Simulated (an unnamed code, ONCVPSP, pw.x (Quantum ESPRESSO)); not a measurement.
# From atom to crystal: ONCV potential for silicon

Si (Z = 14), optimised norm-conserving Vanderbilt (ONCV), made with ONCVPSP 4.0.1.1 (patched build) (LDA (Perdew-Wang 92), scalar-relativistic). Core [Ne], reference 3s2 3p1.5 (charge +0.5). Waves: 3s: rc 1.60 bohr, ncon 4, nbas 8, qcut 3.5 1/bohr, 3 projectors, debl 1.2 Ha; 3p: rc 1.60 bohr, ncon 5, nbas 9, qcut 6 1/bohr, local; d scattering state at 0.02 Ha: rc 2.50 bohr, ncon 5, nbas 9, qcut 3.4 1/bohr, 3 projectors, debl 2.8 Ha. Local part: the p channel. Core correction: Teter function, fcfact 5, rcfact 1.15.

Atomic tests: cutoffs needed: 13 Ha and 65 Ha (the cutoffs (Ha) at which the residual kinetic energy of the hardest occupied pseudo-wave falls to 1 and 0.1 mHa per electron) The cutoffs count occupied waves only; projector 2 of the d channel, the hardest unoccupied one, needs 52 Ha at the loose tolerance.; ghost test: ghosts flagged at negative energy: s at -108.6 eV; GHOST(+) flags only above 600 eV; a true bound ghost makes a file unfit for plane-wave use; largest excitation error: +15 meV (all-electron minus pseudo) for 3s2 3p0, out of 4 test configurations.

Crystal test: fcc Si in pw.x 7.5, no spin, 15³ k-points, Fermi–Dirac smearing 0.01 Ry, cutoffs 150/600 Ry. The reference is all-electron LAPW (unnamed code) with the same functional, mesh and smearing; V0 and B0 come from Birch–Murnaghan fits to the pressures at five volumes. Errors are pseudo minus all-electron; Δ is the rms difference of the E(V) curves that follow from these fits, minima aligned, over ±6 % about the mean V0. Mesh and smearing are coarse, so the numbers serve the comparison and aren't converged zero-temperature values; the lattice is a test structure that the element need not adopt.

| V (Å³/atom) | P all-electron (GPa) | P pseudo (GPa) |
| --- | --- | --- |
| 13.158 | 5.68 | 4.58 |
| 13.504 | 2.89 | 1.91 |
| 13.850 | 0.45 | -0.43 |
| 14.196 | -1.71 | -2.49 |
| 14.543 | -3.61 | -4.31 |

All-electron: a0 = 3.818 Å (V0 = 13.92 Å³/atom), B0 = 90.0 GPa.

Pseudopotential: mean pressure error (GPa): -0.89; a0 (Å): 3.806; a0 error (%): -0.32; B0 error (%): -0.5; Δ (meV/atom): 2.7. Note: ghosts flagged at negative energy: s at -108.6 eV; GHOST(+) flags only above 600 eV. A true bound ghost makes a file unfit for plane-wave use.

Task: At the middle volume, how do free energy and pressure move when the wave cutoff is lowered (ecutrho kept at four times it)?

Result:

```csv
cutoff (Ry),shift of F (meV/atom),shift of P (GPa)
68,+20.7,-0.12
90,+12.4,-0.04
120,+2.7,-0.14
```

Input at the middle volume:

```
&control
  calculation='scf', prefix='x', pseudo_dir='./', outdir='./tmp', tstress=.true., disk_io='none'
/
&system
  ibrav=0, nat=1, ntyp=1, ecutwfc=150, ecutrho=600, nbnd=9,
  occupations='smearing', smearing='fd', degauss=0.01
/
&electrons
  conv_thr=1e-09, mixing_beta=0.4, electron_maxstep=70
/
ATOMIC_SPECIES
Si 1.0 Si.UPF
CELL_PARAMETERS angstrom
  0.00000000 1.90607474 1.90607474
  1.90607474 0.00000000 1.90607474
  1.90607474 1.90607474 0.00000000
ATOMIC_POSITIONS crystal
Si 0.0000 0.0000 0.0000
K_POINTS automatic
15 15 15 0 0 0
```

```bash
pw.x < Si.scf.in > Si.scf.out
```

Lines of the output:

```
Message from routine setup:
     using ibrav=0 with symmetry is DISCOURAGED, use correct ibrav instead
     lattice parameter (alat)  =       5.0939  a.u.
     unit-cell volume          =      93.4644 (a.u.)^3
     number of electrons       =         4.00
     number of Kohn-Sham states=            9
     kinetic-energy cutoff     =     150.0000  Ry
     charge density cutoff     =     600.0000  Ry
     scf convergence threshold =      1.0E-09
     Exchange-correlation= SLA  PW   NOGX NOGC
     number of k points=   120  Fermi-Dirac smearing, width (Ry)=  0.0100
     iteration #  1     ecut=   150.00 Ry     beta= 0.40
     total energy              =      -8.40013425 Ry
     estimated scf accuracy    <       0.01352599 Ry
     iteration #  2     ecut=   150.00 Ry     beta= 0.40
     total energy              =      -8.39843739 Ry
     estimated scf accuracy    <       0.00393019 Ry
     iteration #  3     ecut=   150.00 Ry     beta= 0.40
     total energy              =      -8.39867578 Ry
     estimated scf accuracy    <       0.00000584 Ry
     iteration #  4     ecut=   150.00 Ry     beta= 0.40
     total energy              =      -8.39868134 Ry
     estimated scf accuracy    <       0.00000005 Ry
     iteration #  5     ecut=   150.00 Ry     beta= 0.40
     total energy              =      -8.39868136 Ry
     estimated scf accuracy    <          2.4E-09 Ry
     iteration #  6     ecut=   150.00 Ry     beta= 0.40
     the Fermi energy is    11.1194 ev
!    total energy              =      -8.39868136 Ry
     estimated scf accuracy    <          2.0E-10 Ry
     smearing contrib. (-TS)   =      -0.00196373 Ry
     The total energy is F=E-TS. E is the sum of the following terms:
     one-electron contribution =       4.80414167 Ry
     hartree contribution      =       0.02827781 Ry
     xc contribution           =      -3.04609664 Ry
     ewald contribution        =     -10.18304046 Ry
     convergence has been achieved in   6 iterations
          total   stress  (Ry/bohr**3)                   (kbar)     P=       -4.26
     Message from routine punch:
     Nothing written, as per user request (disk_io='none')
```

The run at the middle volume (120 k-points, 6 iterations) took about 60 s on one core of a shared host (Neoverse-N1, 64 threads, 124 GiB, load 60).
